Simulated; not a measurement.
A run of the program is set up as follows.

input.yaml

```yaml
crystal:
  lattice:
    - [0.0, 3.39084, 3.39084]
    - [3.39084, 0.0, 3.39084]
    - [3.39084, 3.39084, 0.0]
  atoms:
    - { symbol: Sn, position: [0.001658, 0.006136, -0.000147] }
    - { symbol: Se, position: [0.753553, 0.730235, 0.759523] }
kpoints:
  mp_grid: { grid: [7, 7, 7] }
scf:
  occupations: { method: fermi_dirac, width: 0.05 }
hamiltonian:
  xc: pbe
  pseudopotentials: { kind: all_electron, lapw: { basis_error: 0.001 } }
output:
  forces: true
  stress: true
  eigenvalues: true
  populations: true
```

Potentials or basis: all-electron LAPW, scalar-relativistic.

The run is started by

```console
$ dft run input.yaml --threads 1 --pin off --max-ram 3072MiB --backend cpu --events-out ev --progress --plain --runs-dir out
```

(1) What does it give for the pressure?

(2) Estimate the largest force.

(3) What does it give for the band gap on the k mesh?

(4) Estimate the Loewdin charges.

## Answers

(1) 0.0 GPa.

(2) 0.249 eV/Å.

(3) 0.24 eV, indirect (least direct gap 0.75 eV).

(4) Sn +0.37; Se -0.32 e.

Caveat: spin-orbit coupling is left out, which moves the levels of the heavy elements; an odd mesh through Γ misses points on the zone boundary, where band edges often lie.

Cost: the PBE single point behind this (2 atoms in its input) took 1.9 min of wall time on one thread of Arm Neoverse V1, with a peak memory of 0.62 GiB. The host was shared with other jobs. The program was a development build.
